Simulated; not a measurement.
The guess for Be2Se3 was proposed by analogy with related compounds (Imm2, No. 44). Its size is a guess.

```cif
data_structure
_symmetry_space_group_name_H-M 'Imm2'
_symmetry_Int_Tables_number 44
_cell_length_a 3.6000
_cell_length_b 10.8000
_cell_length_c 5.1000
_cell_angle_alpha 90.000
_cell_angle_beta 90.000
_cell_angle_gamma 90.000
_cell_volume 198.29
loop_
_atom_site_label
_atom_site_type_symbol
_atom_site_symmetry_multiplicity
_atom_site_Wyckoff_symbol
_atom_site_fract_x
_atom_site_fract_y
_atom_site_fract_z
_atom_site_occupancy
Be1 Be 4 d 0.50000 0.33330 0.25000 1
Se1 Se 4 d 0.50000 0.16670 0.50000 1
Se2 Se 2 a 0.00000 0.00000 0.00000 1
```

Computed with DFT PBE, scalar-relativistic, plane waves, PAW. Cutoff 420 eV, Gaussian smearing, Γ-centred meshes. Cell and atoms relax first on a coarse mesh, the cell is then made exact in the group found at 0.06 to 0.08 Å, and last on a converged mesh; the steps can't lower the symmetry of their start. No spin polarisation.

A guess keeps its type if space group and coordination stay and the shape of the cell changes little (axis ratios within about 15 %, angles within 6°); the volume may change.

Q: Will the relaxed cell still be of the starting type?

A: It doesn't keep its type. The symmetry stays Imm2 (No. 44). The volume per atom shrinks by 3.3 %, from 19.8 to 19.2 Å³. The shortest distance goes from 2.21 Å (Be–Se) to 2.22 Å (Be–Se). Counting neighbours within 15 % of an atom's shortest distance, the start has Be 4, Se 2/3 and the end Be 4, Se 2/3. In detail, at the end Be has 4 Se at 2.22–2.26 Å; Se on a site of symmetry m has 3 Be at 2.22–2.26 Å; Se on a site of symmetry mm2 is surrounded by 2 Be at 2.22 Å.

```
Be Se
1.0
    -1.79699    4.44009    3.00299
     1.79699   -4.44009    3.00299
     1.79699    4.44009   -3.00299
Be Se
2 3
Cartesian
  1.7970 2.9172 1.3988
  0.0000 1.5229 4.4018
  0.0000 5.8647 0.0941
  0.0000 3.0155 0.0941
  0.0000 0.0000 0.0171
```

The last run used a 10×10×10 mesh for its 5-atom cell and Gaussian smearing of 0.10 eV. Symmetry constrained the relaxation, so the result can be a saddle point. Another cell of the same search, in P1, lies 30 meV/atom lower, so this cell isn't the stable form at this level.

In counts of neighbours, a slash parts the counts of unlike sites.

Cost: 3 of the runs behind this (PBE cell relaxation; inputs of 5 to 10 atoms) needed 20 s to 13 min of wall time each, on one thread of Intel Xeon Platinum 8488C (Sapphire Rapids). Launch command: `dft run input.yaml --threads 1 --pin off --max-ram 2560MiB --backend cpu --events-out ev --progress --plain --runs-dir out`. The hosts were shared, and the program was a development build.
